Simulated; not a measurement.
A plane-wave DFT run (scalar-relativistic PAW potentials unless the input names others): input and command.

```yaml
crystal:
  lattice:
    - [3.9151197842, 0.0, 0.0]
    - [0.0, 3.9151197842, 0.0]
    - [0.0, 0.0, 3.9151197842]
  atoms:
    - { symbol: Si, position: [0.0, 0.0, 0.0] }
    - { symbol: Mo, position: [0.0, 0.5, 0.5] }
    - { symbol: Mo, position: [0.5, 0.0, 0.5] }
    - { symbol: Mo, position: [0.5, 0.5, 0.0] }
basis:
  ecutwfc: 420
kpoints:
  mp_grid: { grid: [12, 12, 12] }
hamiltonian:
  xc: pbe
scf:
  occupations: { method: gaussian, width: 0.1 }
  max_iter: 1
output:
  forces: true
  eigenvalues: true
  stress: true
```

```bash
dft run input.yaml --threads 1 --pin off --max-ram 2560MiB --backend cpu --events-out ev --progress --plain --runs-dir out
```

Abridged log:
```
Basis set: ecut = 420 eV, 1189 PW (Γ), exchange–correlation on 54×54×54 points (8 copies of the dense FFT grid, shifted against one another)
Bands: 28, of which v1, the nominal top of the filled ones, is band 23 counted from 1 (22 counted from 0)
Symmetry: 48 space group operations
k-points: 84 of 1728
SCF iter   1: F=—  HF=-15503.752520 eV  |F-HF|=—  |Δ(HF+E_count)|=         —  Δρ=2.93e-3  dr2=4.34e-3  ethr=1.77e-3  ⟨swp⟩=4.0  Hψ=20713  notcnv=0
```

**Question.** What should be changed?

**Answer.** The fault is too few SCF iterations (scf.max_iter: not typed → 1, the first being the value of the sound run). Setting it back cures it. The log, from which this was withheld above, says: «Error: did not converge after 1 iterations: dr2 = 4.34e-3 (threshold 1.00e-7), under the density mixer `msr1`, which `scf.mixing.algorithm: auto` chose by the deck's other keys (type `scf.mixing.algorithm: msr1` to keep it); raise `scf.max_iter`, which need not help a stalled SCF, or adjust the mixing (`scf.mixing`) or, under a smearing, its width (`scf.occupations.width` …» The run stopped without converging. A reference run on usual settings, whose relaxation ended at this geometry, converged, and the end of its own relaxation has pressure 0.00 GPa, largest force 0.000 eV/Å, no gap on the mesh.

Time: 2.6 s on 1 thread of Intel(R) Xeon(R) 6975P-C (Granite Rapids) (shared host), peak memory 0.37 GiB.